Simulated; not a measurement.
The cell is an ordered 6-atom cell of AlB₂Sb₃ on the zincblende lattice (I-4m2); cell and atoms were relaxed with r2SCAN. The symmetry is I-4m2 (No. 119, tetragonal); a = 3.901 Å, c = 17.043 Å in the conventional setting, 21.61 Å³ an atom. Around B lie 4 Sb at 2.33 Å; around Sb lie 4 B at 2.33 Å; around Sb lie 2 B at 2.33 Å and 2 Al at 2.60 Å; around Al lie 4 Sb at 2.60 Å.

The questions ask for values computed with a PAW code on this geometry. (Calculated; non-magnetic; the phase may be known or hypothetical.)

Q: What gap does PBE give, and where are the band edges?

A: PBE gives a direct gap of 0.28 eV at Γ.

Q: Estimate the gap with PBE+SOC on 10×10×10.

A: PBE+SOC gives a direct gap of 0.15 eV at Γ. The gap differs by -0.13 eV from PBE's.

Q: What does r2SCAN give for the gap (10×10×10 mesh)?

A: With r2SCAN the gap is 0.43 eV and direct, at Γ. The gap differs by +0.15 eV from PBE's.

Q: What does PBE0 give for the gap (6×6×6 mesh)?

A: PBE0 gives a direct gap of 1.47 eV at Γ. The gap differs by +1.19 eV from PBE's.

Only the levels marked +SOC include spin-orbit coupling.

Small gaps with spin-orbit coupling can be splittings of inverted bands, not the fundamental gap; semilocal functionals often invert bands that the real crystal keeps in order.

Run times: 6 timed runs behind this (inputs of 6 atoms) took 15 s to 9 min of wall time each (median 51 s), on 4 threads of Intel Xeon Platinum 8259CL (Skylake/Cascade Lake). For example: PBE band structure, 15 s; r2SCAN single point, 26 s; r2SCAN relaxation, 58 s; PBE0 single point, 9 min. Each time covers all that its run computed. The hosts were shared, so the times are rough. The program was a development build.
